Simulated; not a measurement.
Ti₂Si₃ (P4mm)

Level of theory: DFT PBE, scalar-relativistic, plane waves, PAW.

Plane waves to 420 eV, a k mesh through Γ of 10×10×8 on the computed 5-atom cell and Gaussian smearing (0.10 eV); no spin polarisation.

The structure is relaxed at this level of theory with its symmetry kept, and needn't be the ground state of this composition.

```cif
data_structure
_symmetry_space_group_name_H-M 'P 1'
_symmetry_Int_Tables_number 1
_cell_length_a 4.1158
_cell_length_b 4.1158
_cell_length_c 5.3547
_cell_angle_alpha 90.000
_cell_angle_beta 90.000
_cell_angle_gamma 90.000
_cell_volume 90.71
loop_
_atom_site_label
_atom_site_type_symbol
_atom_site_fract_x
_atom_site_fract_y
_atom_site_fract_z
_atom_site_occupancy
Ti1 Ti 0.00000 0.50000 0.16447 1
Ti2 Ti 0.50000 0.00000 0.16447 1
Si1 Si 0.00000 0.00000 0.43842 1
Si2 Si 0.00000 0.50000 0.68499 1
Si3 Si 0.50000 0.00000 0.68499 1
```

Question: Formation energy from the elements' standard states (uncorrected)?

Answer: +0.343 eV/atom.

Question: Kohn–Sham band gap?

Answer: none (metal).

Question: Density of states at the Fermi level?

Answer: 6.1 states/eV per cell.

Question: Orbital (Löwdin) character within 0.5 eV of the Fermi level?

Answer: Ti 3d 69 %, Si 3p 18 %, unprojected 7 %.

Question: Bader charge by site (e)?

Answer: Ti (2 in the cell) 0.77, Si (1 in the cell) -0.85, Si (2 in the cell) -0.34.

Another cell of Ti2Si3 relaxed alike, in P-3m1, lies 0.81 eV/atom lower, so this cell isn't the stable form at this level.

The cell was found from a structure generator's guess, not taken from experiment. Löwdin shares on free-atom orbitals overweight diffuse shells.

Wall time of the runs with 5 atoms in the input, where recorded: PBE cell relaxation (2 runs), 1.8 to 3.1 min each; PBE single point, 3.5 min. They ran on one thread of Intel Xeon at 2.5 GHz (Skylake/Cascade Lake). Launch command: `dft run input.yaml --threads 1 --pin off --max-ram 2560MiB --backend cpu --events-out ev --progress --plain --runs-dir out`. The times give a sense of scale, and aren't a controlled comparison. The hosts were shared, and the program was a development build.
